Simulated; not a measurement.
# B30Al2P32: the cost of one run

All numbers are computed with an electronic-structure code (PAW, plane waves).

## 1. The system as built

64 atoms (30 B, 2 Al, 32 P); a = 9.040 Å, b = 9.040 Å, c = 9.040 Å, α = 90.00°, β = 90.00°, γ = 90.00°. All atoms were shaken off their sites by about 0.02 Å along each axis. Defect site 1: (0.500, 0.500, 0.500). Defect site 2: (0.250, 0.250, 0.000).

The runs, in order: (2) PBEsol relaxation at the single k point (¼, ¼, ¼), on 8 threads of Arm Neoverse-V1; (3) HSE06 single point at the single k point (¼, ¼, ¼), on 8 threads of Arm Neoverse-V1; (4) r²SCAN single point at the single k point (¼, ¼, ¼), on 8 threads of Arm Neoverse-V1.

## 2. PBEsol relaxation in the fixed cell

File in.yaml:

```yaml
crystal:
  lattice:
    - [9.040378, 0.000000, 0.000000]
    - [0.000000, 9.040378, 0.000000]
    - [0.000000, 0.000000, 9.040378]
  atoms:
    - { symbol: B, position: [0.000249, 0.999779, 0.999084] }
    - { symbol: B, position: [0.998708, 0.003595, 0.496785] }
    - { symbol: B, position: [0.001474, 0.505685, 0.001251] }
    - { symbol: B, position: [0.996714, 0.501206, 0.495381] }
    - { symbol: B, position: [0.495457, 0.003389, 0.999202] }
    - { symbol: B, position: [0.500620, 0.002620, 0.499529] }
    - { symbol: B, position: [0.499018, 0.500029, 0.996738] }
    - { symbol: B, position: [0.249093, 0.249951, 0.502332] }
    - { symbol: B, position: [0.252879, 0.751626, 0.997644] }
    - { symbol: B, position: [0.247344, 0.747709, 0.503596] }
    - { symbol: B, position: [0.748519, 0.254263, 0.001547] }
    - { symbol: B, position: [0.752366, 0.249962, 0.500249] }
    - { symbol: B, position: [0.746545, 0.748966, 0.000118] }
    - { symbol: B, position: [0.749103, 0.752240, 0.496103] }
    - { symbol: B, position: [0.250503, 0.999949, 0.251413] }
    - { symbol: B, position: [0.248472, 0.999382, 0.748371] }
    - { symbol: B, position: [0.250688, 0.506200, 0.252690] }
    - { symbol: B, position: [0.249991, 0.499209, 0.751425] }
    - { symbol: B, position: [0.751608, 0.002087, 0.244885] }
    - { symbol: B, position: [0.750185, 0.999415, 0.751315] }
    - { symbol: B, position: [0.750253, 0.503001, 0.248629] }
    - { symbol: B, position: [0.748022, 0.496130, 0.749327] }
    - { symbol: B, position: [0.003494, 0.247754, 0.249061] }
    - { symbol: B, position: [0.000361, 0.246986, 0.747698] }
    - { symbol: B, position: [0.000314, 0.754197, 0.251241] }
    - { symbol: B, position: [0.000188, 0.751462, 0.753229] }
    - { symbol: B, position: [0.500409, 0.250356, 0.250807] }
    - { symbol: B, position: [0.496012, 0.249195, 0.749407] }
    - { symbol: B, position: [0.501409, 0.748790, 0.254371] }
    - { symbol: B, position: [0.501160, 0.746003, 0.746881] }
    - { symbol: Al, position: [0.502430, 0.499266, 0.500538] }
    - { symbol: Al, position: [0.248460, 0.251762, 0.999387] }
    - { symbol: P, position: [0.125206, 0.125094, 0.128970] }
    - { symbol: P, position: [0.126115, 0.123641, 0.628198] }
    - { symbol: P, position: [0.126046, 0.626834, 0.122230] }
    - { symbol: P, position: [0.126786, 0.624014, 0.623109] }
    - { symbol: P, position: [0.621086, 0.128271, 0.124690] }
    - { symbol: P, position: [0.624425, 0.125944, 0.623777] }
    - { symbol: P, position: [0.621131, 0.628127, 0.128710] }
    - { symbol: P, position: [0.622867, 0.628209, 0.627331] }
    - { symbol: P, position: [0.372744, 0.373712, 0.130771] }
    - { symbol: P, position: [0.375573, 0.375286, 0.627272] }
    - { symbol: P, position: [0.375637, 0.873500, 0.125104] }
    - { symbol: P, position: [0.374459, 0.876658, 0.625353] }
    - { symbol: P, position: [0.872751, 0.377389, 0.125306] }
    - { symbol: P, position: [0.872929, 0.377749, 0.625675] }
    - { symbol: P, position: [0.873608, 0.874984, 0.127142] }
    - { symbol: P, position: [0.872047, 0.874499, 0.621436] }
    - { symbol: P, position: [0.379228, 0.126990, 0.373934] }
    - { symbol: P, position: [0.373806, 0.126101, 0.874727] }
    - { symbol: P, position: [0.377034, 0.625507, 0.374503] }
    - { symbol: P, position: [0.374035, 0.628714, 0.875342] }
    - { symbol: P, position: [0.873535, 0.124221, 0.376809] }
    - { symbol: P, position: [0.872587, 0.126560, 0.872141] }
    - { symbol: P, position: [0.872797, 0.623260, 0.376531] }
    - { symbol: P, position: [0.876531, 0.629804, 0.877027] }
    - { symbol: P, position: [0.126862, 0.371447, 0.372536] }
    - { symbol: P, position: [0.121993, 0.377581, 0.871385] }
    - { symbol: P, position: [0.126553, 0.879553, 0.372500] }
    - { symbol: P, position: [0.122383, 0.874980, 0.873537] }
    - { symbol: P, position: [0.624851, 0.375210, 0.378396] }
    - { symbol: P, position: [0.625593, 0.375349, 0.878323] }
    - { symbol: P, position: [0.624595, 0.874834, 0.377042] }
    - { symbol: P, position: [0.622011, 0.874529, 0.872609] }
  symmetry: { detect: false }
kpoints:
  mp_grid: { grid: [1, 1, 1], shift: [0.25, 0.25, 0.25] }
hamiltonian:
  xc: pbesol
scf:
  occupations: { method: fermi_dirac, width: 0.01 }
relax:
  f_tol: 0.03
  max_steps: 80
  escape_saddle: false
  adjacent_minimum: "off"
output:
  forces: true
  eigenvalues: true
  populations: true
```

The run is started by

```console
dft run in.yaml --threads 8 --pin off --max-ram 13300MiB --runs-dir r --events-out ev --progress --plain
```

Q: Estimate wall time and peak memory on 8 threads of Arm Neoverse-V1, shared host.

About 22 s, with a peak of 1.1 GiB.
